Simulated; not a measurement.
input.yaml

```yaml
crystal:
  lattice:
    - [14.0, 0.0, 0.0]
    - [0.0, 14.4, 0.0]
    - [0.0, 0.0, 14.8]
  atoms:
    - { symbol: Zr, position: [0.5, 0.5, 0.5], spin: 4.0 }
  symmetry: { detect: false, time_reversal: true }
hamiltonian:
  xc: rpbe
  pseudopotentials:
    kind: paw
    paw:
      Zr: "pseudopotentials/Zr.paw"
basis:
  ecutwfc: 420
  fft_grid_basis: typed
kpoints:
  mp_grid: { grid: [1, 1, 1], shift: [0, 0, 0] }
magnetization:
  spin_polarized: true
scf:
  occupations: { method: fermi_dirac, width: 0.01 }
```

and its output:

```
Warning: where an SCF of this run starts from atoms to list the orders of its open shells, Zr (site 0, from 0) starts with 2.00 μB on its 4d shell, in the place of the 4.00 μB that the deck gives it: its open shells can hold no more by Hund's first rule. To start from spheres of the given moment, type scf.initial_density.shell_occupations: []
Engine: dft, aarch64-unknown-linux-gnu
Pseudopotentials: kind: paw
Pseudopotential: Zr, paw, valence charge 12, recommended cutoff 420 eV (normal) 
Functional definition: RPBE
  parameter kappa = 0.804
  parameter beta = 0.06672455060314922
  exchange = rpbe_x(kappa = kappa, mu = beta*pi^2/3)
  correlation = pbe_c(beta = beta)
Crystal: 1 atoms, lattice volume = 2983.680 Å³
Basis set: ecut = 420 eV, 58327 PW (Γ)
Bands: 12, of which v1, the nominal top of the filled ones, is band 6 counted from 1 (5 counted from 0)
Symmetry: 1 space group operations
k-points: 1
Non-local potential: Zr, projectors of the file, l = 0: 3, l = 1: 2, l = 2: 2, l = 3: 2
PAW form: soft (Blöchl's): semilocal exchange-correlation on the pseudo side does not see the compensation charge
PAW frozen core: Zr, regenerated for the run's functional, and the local potential with it (the file was generated under x = pbe(κ = 0.804, μ = 0.2195149727645171), c = pbe(β = 0.06672455060314922))
PAW one-centre angular grid: Zr, 590 points (default); XC on 64 Gauss nodes
Initial density: superposition of atomic densities (neutral atoms: chi_scale 0, normalization atom)
Starting moments: Σ|m| = 4 μB on 1 of 1 site
Initial wavefunctions: pseudopotential atomic-orbital guess
Functional: x = rpbe, c = pbe(β = 0.06672455060314922)
iter 1 solved again at ethr=2.32e-4 eV; its pass at ethr=3.10e-3 eV (dr2=2.78e-2 eV) is discarded
SCF iter   1: F=—  HF=-4184.405972 eV  |F-HF|=—  |Δ(HF+E_count)|=         —  Δρ=7.73e-4 (↑7.73e-4 ↓3.87e-4)  dr2=2.82e-2  dr2_m=6.83e-3  M=2.246 μB ∫|m|=2.249 μB  β_m=0.30  ethr=2.32e-4  ⟨swp⟩=1.5  Hψ=199  notcnv=0
Mixer restart at iter 1: flushing history
SCF iter   2: F=—  HF=-4184.415230 eV  |F-HF|=—  |Δ(HF+E_count)|=   9.26e-3  Δρ=6.82e-4 (↑6.82e-4 ↓3.48e-4)  dr2=2.14e-2  dr2_m=5.40e-3  M=2.326 μB ∫|m|=2.328 μB  β_m=0.36  ethr=2.32e-4  ⟨swp⟩=2.0  Hψ=37  notcnv=0
SCF iter   3: F=—  HF=-4185.006404 eV  |F-HF|=—  |Δ(HF+E_count)|=         —  Δρ=4.94e-3 (↑4.94e-3 ↓4.14e-5)  dr2=2.60e-1  dr2_m=1.67e-1  M=2.412 μB ∫|m|=2.418 μB  β_m=1.00  ethr=1.78e-4  ⟨swp⟩=4.0  Hψ=58  notcnv=0  κ⁻¹=1.0e0(r=1)
SCF iter   4: F=—  HF=-4184.828121 eV  |F-HF|=—  |Δ(HF+E_count)|=   1.78e-1  Δρ=7.61e-4 (↑7.61e-4 ↓2.65e-4)  dr2=8.15e-3  dr2_m=6.10e-3  M=2.176 μB ∫|m|=2.195 μB  β_m=0.65  ethr=4.17e-4  ⟨swp⟩=3.0  Hψ=54  notcnv=0
SCF iter   5: F=—  HF=-4184.852960 eV  |F-HF|=—  |Δ(HF+E_count)|=   2.48e-2  Δρ=7.33e-4 (↑7.33e-4 ↓1.43e-4)  dr2=4.81e-3  dr2_m=4.57e-3  M=2.000 μB ∫|m|=2.037 μB  β_m=0.82  ethr=6.80e-5  ⟨swp⟩=6.5  Hψ=74  notcnv=0
...
SCF iter   3: F=—  HF=-4184.986204 eV  |F-HF|=—  |Δ(HF+E_count)|=   6.49e-2  Δρ=5.26e-5 (↑5.26e-5 ↓1.40e-5)  dr2=6.00e-5  dr2_m=2.45e-5  M=4.000 μB ∫|m|=4.002 μB  ethr=8.33e-6  ⟨swp⟩=10.5  Hψ=235  notcnv=0
SCF iter   4: F=—  HF=-4184.986259 eV  |F-HF|=—  |Δ(HF+E_count)|=   5.51e-5  Δρ=3.38e-6 (↑3.34e-6 ↓3.38e-6)  dr2=6.20e-7  dr2_m=3.62e-8  M=4.000 μB ∫|m|=4.002 μB  ethr=5.00e-7  ⟨swp⟩=5.5  Hψ=159  notcnv=0
SCF iter   5: F=-4184.986260 eV  HF=-4184.986260 eV  |F-HF|=1.44e-9  |Δ(HF+E_count)|=   4.60e-7  Δρ=6.60e-7 (↑6.60e-7 ↓2.28e-7)  dr2=1.10e-8  dr2_m=3.21e-9  M=4.000 μB ∫|m|=4.002 μB  ethr=8.33e-10  ⟨swp⟩=2.0  Hψ=79  notcnv=0
SCF iter   6: F=-4184.986260 eV  HF=-4184.986260 eV  |F-HF|=1.40e-9  |Δ(HF+E_count)|=  1.61e-10  Δρ=6.66e-7 (↑6.66e-7 ↓2.28e-7)  dr2=1.11e-8  dr2_m=3.28e-9  M=4.000 μB ∫|m|=4.002 μB  ethr=9.14e-11  ⟨swp⟩=1.0  Hψ=73  notcnv=0
SCF 2 converged in 6 iterations: F = -4184.986260 eV  dr2 = 1.11e-8
Following a flipped spin beside the converged state, stage 2: an SCF sets out from the point that it leads to. Its free energy F lies at F - F(close) = +1.719e-1 eV
SCF iter   1: F=—  HF=-4185.022456 eV  |F-HF|=—  |Δ(HF+E_count)|=         —  Δρ=1.66e-3 (↑1.66e-3 ↓2.77e-4)  dr2=1.42e-1  dr2_m=1.61e-2  M=4.000 μB ∫|m|=4.002 μB  ethr=8.33e-6  ⟨swp⟩=6.0  Hψ=332  notcnv=0
spin=Collinear: Resta preconditioning applied to the charge; magnetization (m = ρ↑ − ρ↓) channel mixes plain (no charge-response kernel on spin).
SCF iter   2: F=—  HF=-4185.062778 eV  |F-HF|=—  |Δ(HF+E_count)|=   4.03e-2  Δρ=1.56e-3 (↑1.56e-3 ↓5.16e-4)  dr2=2.08e-1  dr2_m=1.07e-2  M=4.000 μB ∫|m|=4.003 μB  ethr=8.33e-6  ⟨swp⟩=13.5  Hψ=342  notcnv=0
SCF iter   3: F=—  HF=-4184.986163 eV  |F-HF|=—  |Δ(HF+E_count)|=   7.66e-2  Δρ=6.20e-5 (↑6.20e-5 ↓2.91e-5)  dr2=8.09e-5  dr2_m=4.22e-5  M=4.000 μB ∫|m|=4.003 μB  ethr=8.33e-6  ⟨swp⟩=11.0  Hψ=222  notcnv=0
SCF iter   4: F=—  HF=-4184.986267 eV  |F-HF|=—  |Δ(HF+E_count)|=   1.04e-4  Δρ=4.55e-6 (↑4.38e-6 ↓4.55e-6)  dr2=9.60e-7  dr2_m=9.58e-8  M=4.000 μB ∫|m|=4.003 μB  ethr=6.74e-7  ⟨swp⟩=7.0  Hψ=156  notcnv=0
SCF iter   5: F=—  HF=-4184.986268 eV  |F-HF|=—  |Δ(HF+E_count)|=   5.31e-7  Δρ=7.96e-7 (↑7.96e-7 ↓3.72e-7)  dr2=1.97e-8  dr2_m=5.16e-9  M=4.000 μB ∫|m|=4.003 μB  ethr=8.33e-10  ⟨swp⟩=2.0  Hψ=80  notcnv=0
SCF iter   6: F=-4184.986268 eV  HF=-4184.986268 eV  |F-HF|=1.43e-9  |Δ(HF+E_count)|=   1.63e-8  Δρ=1.94e-7 (↑1.94e-7 ↓3.57e-8)  dr2=2.36e-9  dr2_m=2.62e-10  M=4.000 μB ∫|m|=4.003 μB  ethr=1.64e-10  ⟨swp⟩=1.5  Hψ=80  notcnv=0
SCF iter   7: F=-4184.986268 eV  HF=-4184.986268 eV  |F-HF|=1.50e-9  |Δ(HF+E_count)|=  1.09e-11  Δρ=1.96e-7 (↑1.96e-7 ↓3.57e-8)  dr2=2.44e-9  dr2_m=2.68e-10  M=4.000 μB ∫|m|=4.003 μB  ethr=1.97e-11  ⟨swp⟩=1.0  Hψ=71  notcnv=0
SCF 3 converged in 7 iterations: F = -4184.986268 eV  dr2 = 2.44e-9
at 5 of the mixer's solves, the last at iteration 13, it left a direction of its history that read negative out of its fit and stepped the other way along it
SCF converged after 28 iterations
Magnetization: 2.0000 μB (7.0000 up, 5.0000 down)
Absolute magnetization: 2.7279 μB (∫|ρ↑−ρ↓|, with the PAW one-centre terms)
Spin contamination: 0.5747 ħ² per cell (⟨S²⟩ above its minimum at these occupations)
Per-site moments (μB) at R_I (Å): [(2.0000108858923666, 5.775)]
Free energy (F): -4185.002375 eV
Harris-Foulkes:  -4185.002375 eV  (|F-HF|=4.87e-10)
Internal energy: -4185.002375 eV  (E = F + TS)
E sigma→0 (E₀):  -4185.002375 eV
Fermi energy:    -3.223617 eV
--- Per-component energies (eV) ---
  E_band       = -309.362008
  E_kinetic    = 326.864395
  E_local      = -2090.646709  (includes V_loc(G=0)·N_el)
  E_nonlocal   = 84.051472
  E_hartree    = 817.464417
  E_xc         = -156.819554
  E_vxc        = -183.476962  (∫ρ·V_xc dr)
  E_paw        = -2961.666120  (= ΣΔE_a)
  E_vpaw       = -81.083784  (= ΣTr[D̂ρ^β])
  E_aug_tail   = 0.000026  (compensation charges beyond the density's cutoff)
  E_ewald      = -204.172675
  E_core_change = -0.077627  (= ΣΔE_core)
  E_smearing   = -0.000000  (= −TS)
  E_closure    = 0.000000  (closes the sum)
  Σ components = -4185.002375   (vs F -4185.002375, Δ=0.00e0)
--- Band table (eV) ---
  k-point 0 ↑: bands = ["-53.6426", "-31.7198", "-31.7198", "-31.7012", "-4.2309", "-3.6403", "-3.6403", "-2.8070", "-2.8069", "-2.6223", "-1.3566", "-1.3553"]
  k-point 0 ↓: bands = ["-52.8737", "-31.2550", "-30.5783", "-30.5782", "-3.7821", "-2.4236", "-2.3294", "-2.3294", "-1.5579", "-1.5577", "-1.3013", "-0.6110"]
```

Time and hardware: the run behind this took 1.9 min of wall time on 2 threads (processor not recorded). The program was a development build.
